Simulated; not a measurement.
Si3GeO8 on the sites of monoclinic HfO2 (relaxed group P2), relaxed with r2SCAN. It is monoclinic, P2 (No. 3); a = 4.132 Å, b = 5.105 Å, c = 4.555 Å, β = 90.6° in the conventional setting, 8.01 Å³ an atom. Si has 6 O at 1.76–1.80 Å; Si has 6 O at 1.77–1.84 Å; Si has 6 O at 1.75–1.84 Å; Ge has 6 O at 1.85–1.92 Å; O has 2 Si at 1.76–1.77 Å and 1 Ge at 1.92 Å; O has 3 Si at 1.78–1.84 Å; O has 2 Si at 1.77–1.84 Å and 1 Ge at 1.85 Å; O has 2 Si at 1.75–1.80 Å and 1 Ge at 1.85 Å.

```
Si Ge O
1.0
     4.54016   -0.02410    0.36432
    -0.02476    4.13218   -0.00309
    -0.40836    0.00136    5.08906
Si Ge O
3 1 8
Direct
  0.25000 0.50000 0.65298
  0.75000 0.00000 0.84331
  0.75000 0.50000 0.35185
  0.25000 0.00000 0.15775
  0.42405 0.76508 0.87430
  0.57786 0.26574 0.61708
  0.59397 0.23656 0.11526
  0.42676 0.71895 0.39042
  0.07324 0.28105 0.39042
  0.90603 0.76344 0.11526
  0.92214 0.73426 0.61708
  0.07595 0.23492 0.87430
```

The questions ask for values computed with an electronic-structure code on this geometry. The calculation is non-magnetic, and the structure need not be a phase that has been made.

Given (6×6×6 mesh): The PBE gap is direct at Γ: 4.40 eV.

Problem. What does PBE+SOC give for the gap (6×6×6 mesh)?

Solution. PBE+SOC gives a direct gap of 4.40 eV at Γ. The gap differs by 0.00 eV from PBE's.

Problem. What does PBE0 give for the gap (4×4×4 mesh)?

Solution. With PBE0 the gap is 7.16 eV and direct, at Γ. The gap differs by +2.76 eV from PBE's.

Problem. Order these levels by the gap that they give, smallest first.
A. PBE
B. PBE0
C. HSE06
D. r2SCAN

Solution. A (4.40 eV), D (5.21 eV), C (6.40 eV), B (7.16 eV).

Only the levels marked +SOC include spin-orbit coupling.

The meshes of the hybrids are coarse, so their gaps aren't converged to the digits shown.

Cost: 7 timed runs behind this (inputs of 12 atoms) took 13 to 66 s of wall time each (median 27 s), on one NVIDIA H100 GPU, with 2 threads of AMD EPYC 7R13 (Zen 3). Among them: PBE band structure, 13 s; r2SCAN single point, 15 s; r2SCAN relaxation, 27 s; PBE relaxation, 58 s; PBE0 single point, 64 s; HSE06 single point, 66 s. This isn't a like-for-like benchmark. The hosts were shared, and the program was a development build.
